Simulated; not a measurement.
Method: DFT PBE, scalar-relativistic, plane waves, PAW. All cells share a 420 eV cutoff and Γ-centred k meshes spaced at most about 0.3 Å⁻¹ (about 0.25 or finer for metals, 2π included). No spin polarisation.

Each guess is relaxed in cell and atoms at zero pressure, on a coarse mesh first where it starts far from rest and then on a converged one. The steps can't lower the symmetry of the start, but it can rise. Energies are static (0 K, no zero-point motion).

Two unrelaxed guesses for Hf2SeS3:

A.

```
CELL_PARAMETERS angstrom
2.87021 1.65712 4.86817
-2.87021 1.65712 4.86817
0.00000 -3.31424 4.86817
ATOMIC_POSITIONS crystal
Hf 0.12462 0.12462 0.12462
Hf 0.87538 0.87538 0.87538
Se 0.50000 0.50000 0.50000
S 0.00000 0.50000 0.50000
S 0.50000 0.00000 0.50000
S 0.50000 0.50000 0.00000
```

B.

```
CELL_PARAMETERS angstrom
5.08667 0.00000 0.00000
-2.54334 4.40519 0.00000
0.00000 0.00000 6.90220
ATOMIC_POSITIONS crystal
Hf 0.33333 0.66667 0.50000
Hf 0.66667 0.33333 0.50000
Se 0.00000 0.00000 0.00000
S 0.50000 0.00000 0.00000
S 0.00000 0.50000 0.00000
S 0.50000 0.50000 0.00000
```

Task: Where do they end, and which end is lower?

Result: B ends lower, by 0.80 eV/atom. A: R-3m at 23.2 Å³/atom → R-3m at 20.6 Å³/atom; B: P6/mmm at 25.8 Å³/atom → P6/mmm at 22.2 Å³/atom. Counting S or Se atoms around Hf (for each partner element, those within 1.25 times its shortest distance or 1.15 times the sum of covalent radii, where it is the nearest in units of that sum or under 1.3), the end of A has Hf 9 and the end of B has Hf 6. The end of A holds S–S nets (shortest 2.41 Å); in the end of B the shortest S–S distance is 3.19 Å. End of A. Conventional cell: a = 4.825 Å, c = 18.420 Å. Hf is surrounded by 6 S at 2.80 Å, 1 Hf at 2.86 Å and 3 Se at 3.23 Å; Se has 6 Hf at 3.23 Å and 6 S at 3.37 Å; S has 4 S at 2.41 Å, 4 Hf at 2.80 Å and 2 Se at 3.37 Å. End of B. Conventional cell: a = 6.951 Å, c = 3.189 Å. Hf has 6 S at 2.56 Å and 2 Hf at 3.19 Å; Se is surrounded by 2 Se at 3.19 Å and 6 S at 3.48 Å; around S lie 4 Hf at 2.56 Å, 2 S at 3.19 Å, 2 Se at 3.48 Å and 4 S at 3.48 Å.

Ends held by symmetry can be saddle points. Neither end is the lowest form computed: that has space group P-4m2 (No. 115) and lies 293 meV/atom below the better end. Spin–orbit coupling, which can matter for Hf, is left out. Some candidate types were left out of the draw beforehand, so a known form may be missing.
